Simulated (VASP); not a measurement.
**SnTe₂ (distorted fluorite): a r²SCAN single-point calculation in VASP**

INCAR

```
ISMEAR = -1
ENCUT = 520
ISIF = 2
IBRION = -1
PREC = Accurate
LWAVE = .FALSE.
METAGGA = R2SCAN
LREAL = .FALSE.
LCHARG = .FALSE.
SIGMA = 0.02
ALGO = Normal
LASPH = .TRUE.
EDIFF = 1E-7
NSW = 0
NBANDS = 20
NELM = 120
```

KPOINTS

```
KPOINTS created by Atomic Simulation Environment
0
Gamma
6 6 6
0 0 0
```

POSCAR

```
Sn Te
 1.0000000000000000
     0.0301000000000000    3.6705000000000001    3.7622000000000000
     3.6764000000000001    0.0359000000000000    3.7564000000000002
     3.8066000000000000    3.7949999999999999   -0.0944000000000000
 Sn  Te
   1   2
Cartesian
  7.4740457400000002  3.8427227099999999  3.6829098000000005
  1.8309049500000001  1.8550225199999999  1.8569116200000000
  5.6456061200000001  5.5971090700000001  5.5215391600000006
```

VASP ran with the recommended PBE PAW datasets (26 valence electrons in the cell).

From OUTCAR

```
k-points           NKPTS =    112   k-points in BZ     NKDIM =    112   number of bands    NBANDS=     20

   NELECT =      26.0000    total number of electrons

   dimension x,y,z NGX =    40 NGY =   40 NGZ =   40
   dimension x,y,z NGXF=    80 NGYF=   80 NGZF=   80

  energy-cutoff  :      520.00
  volume of cell :      105.31
      direct lattice vectors                 reciprocal lattice vectors
     0.030100000  3.670500000  3.762200000    -0.135405464  0.139082744  0.131192519
     3.676400000  0.035900000  3.756400000     0.138872686 -0.136023713  0.131597196
     3.806600000  3.795000000 -0.094400000     0.129649598  0.130271420 -0.128133460

 k-points in reciprocal lattice and weights: KPOINTS created by Atomic Simulation Env
   0.00000000  0.00000000  0.00000000       0.005
   0.16666667  0.00000000  0.00000000       0.009
   0.33333333  0.00000000  0.00000000       0.009
   0.50000000  0.00000000 -0.00000000       0.005
   0.00000000  0.16666667  0.00000000       0.009
   0.16666667  0.16666667  0.00000000       0.009
   0.33333333  0.16666667 -0.00000000       0.009
   0.50000000  0.16666667  0.00000000       0.009
   ...

 E-fermi :   4.9575

 k-point     1 :       0.0000    0.0000    0.0000
  band No.  band energies     occupation
      1     -17.0625      2.00000
      2     -17.0574      2.00000
      3     -17.0541      2.00000
      4     -17.0381      2.00000
      5     -17.0354      2.00000
      6      -7.6533      2.00000
      7      -4.8328      2.00000
      8       0.4100      2.00000
      9       2.1889      2.00000
     10       2.3454      2.00000
     11       2.4914      2.00000
     12       3.3026      2.00000
     13       3.4812      2.00000
     14       3.9900      2.00000
     15       6.4094      0.00000
     16       6.8638      0.00000
     17       7.1403      0.00000
     18      10.1911      0.00000
     19      10.3612      0.00000
     20      10.9801      0.00000

 k-point     2 :       0.1667    0.0000    0.0000
  band No.  band energies     occupation
      1     -17.0621      2.00000
      2     -17.0573      2.00000
      3     -17.0545      2.00000
      4     -17.0382      2.00000
      5     -17.0350      2.00000
      6      -7.4770      2.00000
      7      -4.9988      2.00000
      8      -0.3177      2.00000
      9       2.0760      2.00000
     10       2.1682      2.00000
     11       2.2471      2.00000
     12       3.4624      2.00000
     13       3.8221      2.00000
     14       4.6378      2.00000
     15       6.6501      0.00000
     16       7.1090      0.00000
     17       7.2769      0.00000
     18      10.8628      0.00000
     19      11.0820      0.00000
     20      11.7218      0.00000

 k-point     3 :       0.3333    0.0000    0.0000
  band No.  band energies     occupation
      1     -17.0615      2.00000
      2     -17.0572      2.00000
      3     -17.0552      2.00000
      4     -17.0385      2.00000
      5     -17.0341      2.00000
      6      -6.9731      2.00000
      7      -5.4969      2.00000
      8      -1.3566      2.00000
      9       1.9272      2.00000
     10       2.1015      2.00000
     11       2.3648      2.00000
     12       3.3380      2.00000
     13       3.4129      2.00000
     14       5.4899      0.00000
     15       7.4426      0.00000
     16       7.9970      0.00000
     17       8.7794      0.00000
     18      11.3037      0.00000
     19      12.2908      0.00000
     20      12.3107      0.00000

 k-point     4 :       0.5000    0.0000   -0.0000
  band No.  band energies     occupation
      1     -17.0613      2.00000
      2     -17.0572      2.00000
      3     -17.0555      2.00000
      4     -17.0386      2.00000
      5     -17.0336      2.00000
      6      -6.2791      2.00000
      7      -6.1998      2.00000
      8      -1.7487      2.00000
      9       1.8191      2.00000
     10       2.1185      2.00000
     11       2.5100      2.00000
     12       3.1371      2.00000
     13       3.2697      2.00000
     14       5.7587      0.00000
     15       8.0708      0.00000
     16       8.7255      0.00000
     17       9.7870      0.00000
     18      11.0907      0.00000
     19      11.6645      0.00000
     20      12.0504      0.00000

 k-point     5 :       0.0000    0.1667    0.0000
  band No.  band energies     occupation
      1     -17.0621      2.00000
      2     -17.0574      2.00000
      3     -17.0544      2.00000
      4     -17.0381      2.00000
      5     -17.0351      2.00000
      6      -7.4779      2.00000
      7      -5.0016      2.00000
      8      -0.2632      2.00000
      9       2.0836      2.00000
     10       2.1733      2.00000
     11       2.2249      2.00000
     12       3.3643      2.00000
     13       3.7651      2.00000
     14       4.6819      2.00000
     15       6.6817      0.00000
     16       7.0927      0.00000
     17       7.3274      0.00000
     18      10.8596      0.00000
     19      11.0861      0.00000
     20      11.7452      0.00000

 k-point     6 :       0.1667    0.1667    0.0000
  band No.  band energies     occupation
      1     -17.0625      2.00000
      2     -17.0576      2.00000
      3     -17.0536      2.00000
      4     -17.0377      2.00000
      5     -17.0356      2.00000
      6      -7.4430      2.00000
      7      -5.0134      2.00000
      8      -0.5075      2.00000
      9       1.6133      2.00000
     10       1.7171      2.00000
     11       3.1352      2.00000
     12       3.7823      2.00000
     13       4.0874      2.00000
     14       4.4762      2.00000
     15       6.3392      0.00000
     16       7.2286      0.00000
     17       7.6977      0.00000
     18      10.5966      0.00000
     19      11.2478      0.00000
     20      11.9808      0.00000

 k-point     7 :       0.3333    0.1667   -0.0000
  band No.  band energies     occupation
      1     -17.0623      2.00000
      2     -17.0575      2.00000
      3     -17.0538      2.00000
      4     -17.0379      2.00000
      5     -17.0351      2.00000
      6      -7.0813      2.00000
      7      -5.3104      2.00000
      8      -1.4811      2.00000
      9       1.3563      2.00000
     10       1.6239      2.00000
     11       3.1536      2.00000
     12       3.7582      2.00000
     13       4.4875      2.00000
     14       4.9547      1.06874
     15       7.1368      0.00000
     16       7.9571      0.00000
     17       8.4025      0.00000
     18      11.4585      0.00000
     19      11.5270      0.00000
     20      12.4722      0.00000

 k-point     8 :       0.5000    0.1667    0.0000
  band No.  band energies     occupation
      1     -17.0616      2.00000
      2     -17.0573      2.00000
      3     -17.0548      2.00000
      4     -17.0382      2.00000
      5     -17.0342      2.00000
      6      -6.4714      2.00000
      7      -5.8843      2.00000
      8      -2.1073      2.00000
      9       1.4441      2.00000
     10       1.6331      2.00000
     11       2.7011      2.00000
     12       3.9674      2.00000
     13       4.2637      2.00000
     14       5.2978      0.00000
     15       8.2394      0.00000
     16       8.5168      0.00000
     17       9.2604      0.00000
     18      10.8946      0.00000
     19      11.9279      0.00000
     20      13.3690      0.00000

 k-point     9 :      -0.3333    0.1667    0.0000
  band No.  band energies     occupation
      1     -17.0611      2.00000
      2     -17.0572      2.00000
      3     -17.0557      2.00000
      4     -17.0385      2.00000
      5     -17.0339      2.00000
      6      -6.5970      2.00000
      7      -5.7847      2.00000
      8      -1.9513      2.00000
      9       1.5981      2.00000
     10       1.9672      2.00000
     11       2.3366      2.00000
     12       3.4050      2.00000
     13       4.4805      2.00000
     14       5.2814      0.00000
     15       7.5748      0.00000
     16       8.8040      0.00000
     17       9.3470      0.00000
     18      10.6157      0.00000
     19      12.7531      0.00000
     20      12.8967      0.00000

 k-point    10 :      -0.1667    0.1667    0.0000
  band No.  band energies     occupation
      1     -17.0614      2.00000
      2     -17.0572      2.00000
      3     -17.0555      2.00000
      4     -17.0385      2.00000
      5     -17.0343      2.00000
      6      -7.1776      2.00000
      7      -5.2648      2.00000
      8      -1.0927      2.00000
      9       1.7905      2.00000
     10       1.9619      2.00000
     11       2.6916      2.00000
     12       2.8973      2.00000
     13       4.4974      2.00000
     14       4.8070      1.99892
     15       6.8265      0.00000
     16       7.6843      0.00000
     17       8.3735      0.00000
     18      11.2598      0.00000
     19      11.9062      0.00000
     20      12.5024      0.00000

 ...

  Total       -0.9536735     -1.0050539     -0.3377123     -0.4142982      0.2093427     -0.0565623
  in kB      -14.5097406    -15.2914719     -5.1381501     -6.3033727      3.1850607     -0.8605712
  external PRESSURE =     -11.6464542 kB  Pullay stress =       0.0000000 kB

 POSITION                                       TOTAL-FORCE (eV/Angst)
 -----------------------------------------------------------------------------------
      7.47405      3.84272      3.68291         0.004258     -0.046487     -0.060556
      1.83090      1.85502      1.85691         0.062846     -0.002209     -0.102764
      5.64561      5.59711      5.52154        -0.067104      0.048696      0.163320
 -----------------------------------------------------------------------------------
    total drift:                                0.000006      0.000173     -0.000110

  FREE ENERGIE OF THE ION-ELECTRON SYSTEM (eV)
  ---------------------------------------------------
  free  energy   TOTEN  =       -74.9323581927 eV

  energy  without entropy=      -74.9284010057  energy(sigma->0) =      -74.93037960
```

```json
{
  "gap between bands v and c on the k mesh": "-1.68 eV (bands overlap: a metal)",
  "least direct gap on the k mesh": "0.05 eV",
  "pressure": "-1.2 GPa",
  "largest force": "0.18 eV/Å"
}
```

Band v is the last that the valence electrons fill when counted band by band, and c is the next.
